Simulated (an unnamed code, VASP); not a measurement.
# MoH5 in VASP and in the unnamed code

File INCAR:

```
SYSTEM = MoH5
PREC = Accurate
ENCUT = 600
EDIFF = 1E-6
ISMEAR = 0
SIGMA = 0.1
LREAL = .False.
LASPH = .True.
NELM = 100
ALGO = Normal
ISIF = 3
LWAVE = .False.
LCHARG = .False.
GGA = PE
IBRION = 2
NSW = 90
EDIFFG = -0.04
```

File KPOINTS:

```
Automatic mesh
0
Gamma
  6 6 6
  0 0 0
```

The input POSCAR:

```
MoH5
1.0
    4.4283045800      0.0000000000      0.0000000000
   -2.2141522900      3.8350242600      0.0000000000
    0.0000000000      0.0000000000      3.6163567400
H Mo
5 1
Direct
    0.3333333300      0.6666666700      0.0000000000
    0.6666666700      0.3333333300      0.0000000000
    0.5000000000      0.0000000000      0.5000000000
    0.5000000000      0.5000000000      0.5000000000
    0.0000000000      0.5000000000      0.5000000000
    0.0000000000      0.0000000000      0.0000000000
```

Input for the unnamed code:

```yaml
crystal:
  lattice:
    - [4.42830458, 0.0, 0.0]
    - [-2.21415229, 3.83502426, 0.0]
    - [0.0, 0.0, 3.61635674]
  atoms:
    - { symbol: H, position: [0.33333333, 0.66666667, 0.0] }
    - { symbol: H, position: [0.66666667, 0.33333333, 0.0] }
    - { symbol: H, position: [0.5, 0.0, 0.5] }
    - { symbol: H, position: [0.5, 0.5, 0.5] }
    - { symbol: H, position: [0.0, 0.5, 0.5] }
    - { symbol: Mo, position: [0.0, 0.0, 0.0] }
basis:
  ecutwfc: 420
kpoints:
  mp_grid: { grid: [6, 6, 6] }
hamiltonian:
  xc: pbe
scf:
  occupations: { method: gaussian, width: 0.1 }
  lower_state_search: "off"
output:
  forces: true
  stress: true
  eigenvalues: true
relax:
  adjacent_minimum: "off"
  f_tol: 0.04
  max_steps: 70
  cell: { stress_tol: 0.4 }
```

Change from the starting cell: species swapped into the ErNi5 type (P6/mmm, No. 191).

Alike in both runs: task relaxation of cell and atoms; functional PBE; k mesh 6 × 6 × 6; occupations gaussian, width 0.1 eV; no spin polarisation.

```csv
,VASP,unnamed code
version,VASP 6.6.1,unnamed code
potentials or method,"VASP PAW PBE potentials, release 64 (H, Mo_sv)","scalar-relativistic, plane waves, PAW"
plane-wave cutoff (eV),600,420
valence electrons in the cell,19,19
```

VASP gave:

- gap on the k mesh at the Fermi level, each at its own relaxed structure (eV): none
- relaxed volume (Å³/atom): 4.78
- relaxed cell length with the largest relative difference (Å): 2.999
- energy change over the relaxation (meV/atom): -1049

Q: Estimate the unnamed code's values.

A: gap on the k mesh at the Fermi level, each at its own relaxed structure (eV): none; relaxed volume (Å³/atom): 4.77; relaxed cell length with the largest relative difference (Å): 2.990; energy change over the relaxation (meV/atom): -1051.

A gap of «none» marks a metal or a gap that the smearing closes.

Caveats: the volume moved by over 15 % (VASP).

Run times:

- unnamed code: 31 s of wall time on 1 thread of an Intel Xeon at 2.5 GHz (Skylake/Cascade Lake), started by `dft run input.yaml --threads 1 --pin off --max-ram 2560MiB --backend cpu --events-out ev --progress --plain --runs-dir out`.

Each time is that of a single run on a host shared with other jobs, which can slow it. The unnamed code's time covers its whole relaxation, of 9 steps. The unnamed code was a development build.
